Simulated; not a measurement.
Input

```yaml
crystal:
  lattice:
    - [-1.7987839886, 1.7987839886, 1.7987839886]
    - [1.7987839886, -1.7987839886, 1.7987839886]
    - [1.7987839886, 1.7987839886, -1.7987839886]
  atoms:
    - { symbol: Zr, position: [0.0, 0.0, 0.0], spin: 1.0 }
hamiltonian:
  xc: r2scan
  pseudopotentials:
    kind: paw
    paw:
      Zr: "pseudopotentials/Zr.paw"
basis:
  ecutwfc: 500
  fft_grid_basis: typed
kpoints:
  mp_grid: { grid: [12, 12, 12], shift: [0, 0, 0] }
magnetization:
  spin_polarized: true
scf:
  occupations: { method: fermi_dirac, width: 0.05 }
relax:
  max_steps: 60
  f_tol: 0.01
  cell: {}
```

and its output:

```
Engine: dft, aarch64-unknown-linux-gnu
Pseudopotentials: kind: paw
Pseudopotential: Zr, paw, valence charge 12, recommended cutoff 500 eV (meta_gga) 
Functional definition: r2SCAN
  parameter k0 = 0.174
  parameter k1 = 0.065
  parameter a1 = 4.9479
  exchange = r2scan_x(k0 = k0, k1 = k1, a1 = a1)
  correlation = r2scan_c
Crystal: 1 atoms, lattice volume = 23.281 Å³
Basis set: ecut = 500 eV, 603 PW (Γ), exchange–correlation on 96×96×96 points (64 copies of the dense FFT grid, shifted against one another)
Bands: 11, of which v1, the nominal top of the filled ones, is band 6 counted from 1 (5 counted from 0)
Symmetry: 48 space group operations
Space group: Im-3m (ITA 229), of the structure as read, at distance tolerance 2.9e-5 Å
Magnetic group: BNS 229.140 (UNI 1642), of the structure as read, at distance tolerance 2.9e-5 Å
k-points: 72 of 1728
Non-local potential: Zr, projectors of the file, l = 0: 3, l = 1: 2, l = 2: 2, l = 3: 2
PAW form: soft (Blöchl's): semilocal exchange-correlation on the pseudo side does not see the compensation charge
PAW frozen core: Zr, regenerated for the run's functional (the file was generated under x = pbe(κ = 0.804, μ = 0.2195149727645171), c = pbe(β = 0.06672455060314922))
PAW one-centre angular grid: Zr, 590 points (default); XC on 160 Gauss nodes
Initial density: superposition of atomic densities (chi_scale 0.1, normalization cell)
Starting moments: Σ|m| = 1 μB on 1 of 1 site
Initial wavefunctions: pseudopotential atomic-orbital guess
Functional: x = r2scan, c = r2scan; τ floored in thin density (d = 2e-4 eV/Å³)
iter 1 solved again at ethr=2.17e-3 eV; its pass at ethr=3.10e-3 eV (dr2=2.60e-1 eV) is discarded
SCF iter   1: F=—  HF=-4194.843813 eV  |F-HF|=—  |Δ(HF+E_count)|=         —  Δρ=2.36e-2 (↑2.36e-2 ↓9.81e-3)  dr2=2.92e-1  dr2_τ=2.98e-3  dr2_m=2.10e-2  M=0.838 μB ∫|m|=0.838 μB  β_m=1.00  ethr=2.17e-3  ⟨swp⟩=1.9  Hψ=11916  notcnv=0
Mixer restart at iter 1: flushing history
SCF iter   2: F=—  HF=-4194.919821 eV  |F-HF|=—  |Δ(HF+E_count)|=         —  Δρ=1.27e-2 (↑1.27e-2 ↓7.86e-3)  dr2=7.28e-2  dr2_τ=2.07e-3  dr2_m=1.04e-2  M=0.568 μB ∫|m|=0.568 μB  β_m=0.93  ethr=2.17e-3  ⟨swp⟩=2.9  Hψ=2936  notcnv=0
Mixer restart at iter 2: flushing history
...
SCF iter   8: F=—  HF=-4194.912696 eV  |F-HF|=—  |Δ(HF+E_count)|=  1.02e-10  Δρ=8.73e-8 (↑7.60e-8 ↓8.73e-8)  dr2=4.90e-13  dr2_τ=6.18e-14  dr2_m=1.03e-12  M=0.000 μB ∫|m|=0.000 μB  β_m=0.30  ethr=1.00e-12  ⟨swp⟩=2.2  Hψ=2116  notcnv=0  κ⁻¹=2.8e-6(r=7)
SCF iter   9: F=-4194.912696 eV  HF=-4194.912696 eV  |F-HF|=2.73e-12  |Δ(HF+E_count)|=  1.64e-11  Δρ=3.55e-8 (↑2.39e-8 ↓3.55e-8)  dr2=1.85e-13  dr2_τ=5.65e-14  dr2_m=8.66e-14  M=0.000 μB ∫|m|=0.000 μB  ethr=1.00e-12  ⟨swp⟩=3.1  Hψ=5501  notcnv=0
the starting moments were not kept: the SCF closed with an absolute magnetisation of 1.2e-7 μB, where they sum to 1 μB in size (1 site). That is at most 0.1 of that sum. Measured as dr2_m measures the in/out step, that magnetisation stands 2.1e-15 eV from none, at or under the dr2_threshold of 1.0e-11 eV: it is no larger than a step whose dr2_m would equal this threshold.
SCF 4 converged in 9 iterations: F = -4194.912696 eV  dr2 = 1.85e-13
relax step   4: F+E_penalty+E_count = -4194.91269624 eV  Δ(F+E_penalty+E_count) = +1.878e-4 eV  max|allowed force component| = 0.000e0 eV/Å  Δτ_max = 0.0000 Å  P = -0.014 GPa  Ω = 22.967 Å³  stress off target by 1.38e-2 GPa  SCF on the basis re-selected at this cell (its energy is not comparable with the rows above)  (9 SCF iters)
basis re-selected at this cell: Δ(F+E_penalty+E_count) = +1.878e-4 eV, ΔP = -0.003 GPa vs the last step (what re-selecting the basis moved, of the pressure what is left beyond the Pulay correction that the steps carried, after the strain that the cell walked since its last selection, with what the two solves' SCF thresholds leave and, on support functions, any second-order correction that the steps lacked; it is no measure of the basis error at this ecutwfc). This SCF's stress stands 1.38e-2 GPa from its target on what of the cell is left free (relax.cell.stress_tol is 5.00e-2 GPa) and its largest allowed force component is 0.00e0 eV/Å (relax.f_tol is 1.00e-2 eV/Å): within both
SCF converged after 9 iterations
Stability not checked: this state was not tested for a lower state beside it, because the mixer in use, unlike msr1, does not test its closes by its own steps (another_mixer; see scf.mixing.algorithm and scf.lower_state_search)
Magnetization: 0.0000 μB (6.0000 up, 6.0000 down)
Absolute magnetization: 0.0000 μB (∫|ρ↑−ρ↓|, with the PAW one-centre terms)
Spin contamination: 0.0000 ħ² per cell (⟨S²⟩ above its minimum at these occupations)
Per-site moments (μB) at R_I (Å): [(-2.8994932940430672e-8, 1.2793809979155033)]
Free energy (F): -4194.912696 eV
Harris-Foulkes:  -4194.912696 eV  (|F-HF|=2.73e-12)
Internal energy: -4194.897324 eV  (E = F + TS)
E sigma→0 (E₀):  -4194.905010 eV
Entropy (-TS):   -0.015373 eV (-15.373 meV/atom)
Fermi energy:    13.946669 eV
--- Per-component energies (eV) ---
  E_band       = -103.027404
  E_kinetic    = 332.260571
  E_local      = -618.541642  (includes V_loc(G=0)·N_el)
  E_nonlocal   = 80.393473
  E_hartree    = 191.052344
  E_xc         = -155.185082
  E_vxc        = -210.493968  (∫ρ·V_xc dr)
  E_paw        = -2971.177418  (= ΣΔE_a)
  E_vpaw       = -81.251814  (= ΣTr[D̂ρ^β])
  E_aug_tail   = 0.000008  (compensation charges beyond the density's cutoff)
  E_vtau       = 12.501272  (kinetic-family band-sum trace: ∫τ·v_τ [+ j·A + Jᵃ·Aᵃ] dr)
  E_ewald      = -1053.534836
  E_core_change = -0.164742  (= ΣΔE_core)
  E_smearing   = -0.015373  (= −TS)
  E_closure    = 0.000000  (closes the sum)
  Σ components = -4194.912696   (vs F -4194.912696, Δ=0.00e0)
--- Forces (eV/Å), atoms counted from 1 ---
  atom   1  Zr    -0.00000000    -0.00000000     0.00000000
  max |Σ_I F_I| component: 3.49e-32 eV/Å
--- Stress (GPa, compression-positive) ---
       -0.013821      -0.000000      -0.000000
        0.000000      -0.013821       0.000000
       -0.000000      -0.000000      -0.013821
  P = ⅓ Tr σ = -0.0138 GPa (-0.138 kbar)
--- Relaxed structure (3 steps of the walk, 3 accepted, 1 SCFs on fresh bases) ---
  F+E_penalty+E_count = -4194.91269624 eV   max|allowed force component| = 0.000e0 eV/Å   (the final SCF, on the basis selected at the relaxed cell)
  cell:  # Å, volume = 22.9671 Å³
    - [-1.790669002527534, 1.790669002527534, 1.790669002527534]
    - [1.790669002527534, -1.790669002527534, 1.790669002527534]
    - [1.790669002527534, 1.790669002527534, -1.790669002527534]
  atoms:
    - { symbol: Zr, position: [0.0, 0.0, 0.0] }
```

A run of the r2SCAN relaxation behind this needed 16 s (wall time) on 2 threads of Intel Xeon Platinum 8488C (Sapphire Rapids), with a peak memory of 0.43 GiB. The command was `dft run input.yaml --threads 2 --pin off --max-ram 6144MiB --backend cpu --events-out ev --progress --plain --runs-dir out`. The host was shared, and the program was a development build.
